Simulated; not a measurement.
CsH in the zincblende structure, relaxed with r2SCAN, was run under altered settings. All numbers are computed, without spin polarisation but where a row says otherwise.

```xyz
2
Lattice="0.0000 3.4952 3.4952 3.4952 0.0000 3.4952 3.4952 3.4952 0.0000" Properties=species:S:1:pos:R:3 pbc="T T T"
Cs    0.0000    0.0000    0.0000
H     1.7476    1.7476    1.7476
```

The base run's other keys:
```yaml
kpoints:
  mp_grid: { grid: [4, 4, 4] }
hamiltonian:
  xc: hse06
scf:
  occupations: { method: fixed }
  n_extra_bands: 4
```

It takes 10 iterations with 1687 plane waves at 420 eV and 8 k points, and leaves a mean stress of 0.00 GPa. The gap over this mesh is 3.781 eV.

Outcomes, with energy and stress as changes against the base:
```csv
setting,outcome,ΔF (meV/atom),Δ mean stress (GPa),gap on the mesh (eV),iterations
"scf.exx.q_mesh: [5, 5, 5]",refused,–,–,–,–
"PBE hybrid, exx coeff 0.75, omega 0.2078 1/Å",converged,–,-0.1,5.721,14
"PBE hybrid, exx coeff 0.75, unscreened",converged,–,-0.1,7.953,15
"PBE hybrid, exx coeff 0.2, omega 0.2078 1/Å",converged,–,0.0,3.595,9
basis.ecutwfc: 120,"converged, warned",+1030,+0.1,3.709,11
```
A dash marks a value that wasn't obtained or can't be compared. Stress is positive in compression.

- scf.exx.q_mesh: [5, 5, 5]. It is rejected at once. Error: invalid value for `scf.exx.q_mesh`: must divide elementwise kpoints.mp_grid.grid
- PBE hybrid, exx coeff 0.75, omega 0.2078 1/Å. That is 75 % exact exchange, screened with ω = 0.2078 1/Å, against HSE06's 25 % screened at 0.208 1/Å. The mean stress moves by -0.1 GPa and the gap on the mesh by +1.940 eV (to 5.721). Totals of different functionals aren't comparable.
- PBE hybrid, exx coeff 0.75, unscreened. That is 75 % exact exchange, at all ranges, against HSE06's 25 % screened at 0.208 1/Å. The mean stress moves by -0.1 GPa and the gap on the mesh by +4.172 eV (to 7.953). Totals of different functionals aren't comparable.
- PBE hybrid, exx coeff 0.2, omega 0.2078 1/Å. That is 20 % exact exchange, screened with ω = 0.2078 1/Å, against HSE06's 25 % screened at 0.208 1/Å. The mean stress moves by 0.0 GPa and the gap on the mesh by -0.186 eV (to 3.595). Totals of different functionals aren't comparable.
- basis.ecutwfc: 120. 259 plane waves in place of 1687. The free energy moves by +1030 meV an atom, the mean stress by +0.1 GPa and the gap on the mesh by -0.072 eV (to 3.709). The basis is too small: these are errors of the cutoff. Warned: cutoff below recommended.

Spin-orbit coupling is left out.

The stress of a hybrid is loosely converged in these runs.

The meshes of the hybrids are coarse, so their gaps aren't converged to the digits shown.

Timing: 5 of the runs behind this (inputs of 2 atoms) took 2.3 to 9.1 s of wall time each (median 7.1 s), on 4 threads (processor not recorded). Among them: HSE06 single point, 7.1 s. Launch command: `dft run input.yaml --threads 4 --pin off --max-ram 3686MiB --backend cpu --events-out ev --progress --plain --runs-dir out`. The program was a development build.
